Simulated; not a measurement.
**Relaxation: NiSb**

The command:

```bash
dft run input.yaml --threads 2 --pin off --max-ram 4096MiB --backend cpu --events-out ev --progress --plain --runs-dir out
```

input.yaml:

```yaml
crystal:
  lattice:
    - [5.49680617, 2.74840308, 2.74840308]
    - [2.74840308, 5.49680617, 2.74840308]
    - [2.74840308, 2.74840308, 5.49680617]
  atoms:
    - { symbol: Ni, position: [0.0, 0.0, 0.0], spin: 3.0 }
    - { symbol: Ni, position: [0.5, 0.5, 0.5], spin: 3.0 }
    - { symbol: Sb, position: [0.25, 0.25, 0.25] }
    - { symbol: Sb, position: [0.75, 0.75, 0.75] }
kpoints:
  mp_grid: { grid: [6, 6, 6], shift: [0, 0, 0] }
magnetization:
  spin_polarized: true
scf:
  occupations: { method: fermi_dirac, width: 0.0251 }
  lower_state_search: "off"
hamiltonian:
  pseudopotentials: { kind: paw }
  xc: pbe
  hubbard:
    projectors: all-electron-ortho-atomic
    sites: [{ species: Ni, l: d, u_eff: 1.99 }]
basis:
  ecutwfc: 420
  fft_grid_basis: typed
relax:
  max_steps: 40
  cell: { p_target: 0.0 }
output:
  forces: true
  stress: true
  eigenvalues: true
  bader: true
  populations: true
  elf: true
  write_potential: true
  volumetric_format: npy
  dos:
    e_range: [-12, 8]
    de: 0.05
    projected: { site_lists: { Ni: [Ni], Sb: [Sb] } }
checkpoint:
  read: saved_state
```

Origin of the cell: a known structure type with other elements, at an estimated volume, so it need not be a known compound.

The saved state is a converged single point of the same cell.

Steps («new basis» is an SCF on plane waves selected anew at the same cell):

| step | ΔF (meV/atom) | max force component (eV/Å) | P (GPa) | volume (Å³) | SCF iterations | step was |
| --- | --- | --- | --- | --- | --- | --- |
| 1 | 0.0 | 0.000 | -9.67 | 83.04 | 20 | accepted |
| 2 | -85.7 | 0.000 | 2.08 | 71.57 | 12 | accepted |
| 3 | -87.9 | 0.000 | -0.56 | 73.34 | 11 | accepted |
| 4 | -88.8 | 0.000 | -0.21 | 73.05 | 10 | accepted |
| 5 | -90.6 | 0.000 | -0.37 | 73.04 | 9 | accepted |
| 6 | -91.2 | 0.000 | -0.15 | 72.85 | 8 | accepted |
| 7 | -91.3 | 0.000 | -0.01 | 72.73 | 8 | accepted |
| 8 | -91.3 | 0.000 | 0.01 | 72.71 | 6 | accepted |
| 9 | -90.3 | 0.000 | 0.03 | 72.71 | 9 | new basis |

Before:

Space group Fm-3m (No. 225); the run's cell has a = 6.732 Å, b = 6.732 Å, c = 6.732 Å, α = 33.56°, β = 33.56°, γ = 33.56°. Shortest distances: Ni–Sb 2.75 Å.

After:

Space group R-3m (No. 166); the run's cell has a = 6.230 Å, b = 6.230 Å, c = 6.230 Å, α = 35.46°, β = 35.46°, γ = 35.46°. Shortest distances: Ni–Sb 2.63 Å.

```xyz
4
Lattice="5.1557 2.4726 2.4726 2.4726 5.1557 2.4726 2.4726 2.4726 5.1557" Properties=species:S:1:pos:R:3 pbc="T T T"
Ni    0.0000    0.0000    0.0000
Ni    5.0505    5.0505    5.0505
Sb    2.5252    2.5252    2.5252
Sb    7.5757    7.5757    7.5757
```

* Free energy lowered by: 90.3 meV/atom
* Volume change: -12.44 %
* Final pressure: 0.03 GPa
* Relaxation steps listed: 9

Caveats: a starting moment was lost; no moments, though an odd count or open d shells may carry them; no spin-orbit coupling, though heavy elements are present; the k mesh is coarse if the cell is a metal; the relaxation held the start's symmetry, so the end may be a saddle point.

Time: 100 s on 2 threads of Arm Neoverse V2, on a shared host, peak memory 0.64 GiB, from a saved density.
